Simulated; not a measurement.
The calculation used DFT PBE, scalar-relativistic, plane waves, PAW. All cells share a 420 eV cutoff and Γ-centred k meshes spaced about 0.3 Å⁻¹ or finer (0.25 for metals, 2π included). No spin polarisation in the final relaxations.

Temperature and zero-point effects are left out. All come from trial cells, and lower structures may exist.

Question: Which of these relaxed structures of Si6C is the lowest in energy?
1.

Space group I4_1/amd:1 (No. 141). a = 3.635 Å, b = 3.635 Å, c = 36.457 Å, α = 90.00°, β = 90.00°, γ = 90.00°
```
atom  site  symmetry       x       y       z
  Si    8e      2mm. 0.0000  0.5000  0.3946
  Si    8e      2mm. 0.0000  0.0000  0.4335
  Si    8e      2mm. 0.5000  0.0000  0.4729
   C    4a      -4m2  0.0000  0.0000  0.0000
```

2.

Space group R-3:H (No. 148). a = 9.600 Å, b = 9.600 Å, c = 8.914 Å, α = 90.00°, β = 90.00°, γ = 120.00°
```csv
atom,site,symmetry,x,y,z
Si,18f,1,0.2081,0.1662,0.1790
Si,18f,1,0.0577,0.2385,0.5592
C,6c,3.,0.0000,0.0000,0.9109
```

3.

Space group R-3m:H (No. 166). a = 3.660 Å, b = 3.660 Å, c = 63.485 Å, α = 90.00°, β = 90.00°, γ = 120.00°
```
atom  site  symmetry       x       y       z
  Si    6c        3m  0.0000  0.0000  0.7240
  Si    6c        3m  0.3333  0.6667  0.7893
  Si    6c        3m  0.3333  0.6667  0.8264
  Si    6c        3m  0.6667  0.3333  0.7383
  Si    6c        3m  0.6667  0.3333  0.7753
  Si    6c        3m  0.3333  0.6667  0.6852
   C    6c        3m  0.0000  0.0000  0.6937
```

Answer: 2. It has Si and C ordered on diamond sites, space group R-3 (No. 148); the next, 1, with Si and C ordered on diamond sites, space group I4_1/amd (No. 141), lies 31 meV/atom higher. Counting Si atoms around C (those within 1.25 times the shortest such distance or 1.15 times the sum of covalent radii, 1.27 where that leaves under three), the lowest has C 3 and the next has C 4. The lowest holds Si–Si bonds in all directions (shortest 2.32 Å) and C–C pairs (shortest 1.59 Å); the next holds Si–Si nets (shortest 2.31 Å). Even the lowest lies +0.20 eV/atom against the elements.

With atoms moved at random, R-3 came back. Without a clear test, and held by symmetry: I4_1/amd and R-3m. Some candidate types were left out of the draw beforehand, so a known form may be missing.

Timing: 6 of the runs behind this (PBE cell relaxation; inputs of 14 atoms) needed 17 s to 9.4 min of wall time each (median 60 s), on one thread of Intel Xeon 6975P-C (Granite Rapids). Launch command: `dft run input.yaml --threads 1 --pin off --max-ram 2560MiB --backend cpu --events-out ev --progress --plain --runs-dir out`. The hosts were shared, and the program was a development build.
